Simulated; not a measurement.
The numbers below are computed, except where a source is named.
## KPrS₂: how the model chosen sets U in constrained RPA

```yaml
crystal:
  lattice:
    - [2.09465, 1.20935, 7.30846]
    - [-2.09465, 1.20935, 7.30846]
    - [0.00000, -2.41870, 7.30846]
  atoms:
    - { symbol: K, position: [0.50000, 0.50000, 0.50000] }
    - { symbol: Pr, position: [0.00000, 0.00000, 0.00000] }
    - { symbol: S, position: [0.26463, 0.26463, 0.26463] }
    - { symbol: S, position: [0.73537, 0.73537, 0.73537] }
```

Static constrained RPA on plane waves and PAW, scalar-relativistic, on a state without spin or U. Transitions among the bands of the window are left out of the screening, since a model of those bands treats them itself; v1 is the nominal top filled band and c1 the next. U, U′ and J are Kanamori averages: repulsion in one orbital, between two orbitals, and their exchange. F0 and J̄ are the shell's Slater averages, which DFT+U uses. Model «f» holds the Pr 4f shell alone, «f and p» the ligands' p shells too.

(1) What interactions result on the Pr 4f shell?

## Answers

(1) 
```csv
functional,cutoff (eV),model,window,screening to,empty bands,k and q mesh,U (eV),U′ (eV),J (eV),F0 (eV),J̄ (eV),bare U (eV),bare J (eV)
PBE,420,f,v1 to c6,120 eV,265,4×4×4,4.92,3.84,0.51,3.99,0.66,23.52,0.63
PBE,420,f and p,v7 to c6,120 eV,265,4×4×4,7.59,6.46,0.53,–,–,24.24,0.65
PBEsol,420,f,v1 to c6,120 eV,265,4×4×4,4.76,3.69,0.50,3.84,0.66,23.43,0.62
PBEsol,420,f and p,v7 to c6,120 eV,265,4×4×4,7.30,6.19,0.52,–,–,24.16,0.64
```

Screening cuts U from 23.5 to 4.9 eV, but J only from 0.63 to 0.51 eV (PBE, f model): exchange comes from the aspherical part of the shell's charge, which the surroundings hardly screen. With PBE the f and p model gives 2.7 eV more than the f model: transitions between the ligands' p bands and the f bands then belong to the model and no longer screen, and the orbitals come out more compact, with a bare U 0.7 eV higher. A U from one model can't be used in the other. Going from PBE to PBEsol changes U by -0.16 eV in the f model and -0.28 eV in the f and p model.

Caveats: coarse k-point mesh; it rests on a state without spin or U, which isn't the ground state of the open shell; no bound on the sum over bands; the cell was built on a prototype listed for this compound, which may not be its ambient form.

The Pr 4f repulsion stays several eV even after screening, as expected for a compact shell inside the filled 5s and 5p shells. Adding the ligand p bands raises U and U′ by almost the same amount and barely changes J. The lost screening therefore acts mainly on the monopole part of the interaction, where charge moving from sulfur 3p towards Pr 4f is effective. More compact orbitals alone can't account for the rise, since the bare U grows far less than the screened one.

For DFT+U on the f shell, the PBE values to take are F0 = 3.99 eV and J̄ = 0.66 eV, not the Kanamori U of 4.92 eV, which counts only repulsion within one orbital. The small exchange relative to U still matters, because it separates the multiplets of the 4f² configuration and favours parallel spins. The table gives no repulsion between f and p electrons, which a full f and p model would also need to place the charge-transfer energy.

Wall time of the runs with 4 atoms in the input: PBE single point (2 runs), 2 to 2.5 min each; PBEsol single point (2 runs), 2.1 to 2.6 min each. They ran on 4 threads of Arm Neoverse V1. Launch command: `dft run input.yaml --threads 4 --pin off --max-ram 6144MiB --backend cpu --events-out ev --progress --plain --runs-dir out`. The times give a sense of scale, and aren't a controlled comparison. The hosts were shared, and the program was a development build.
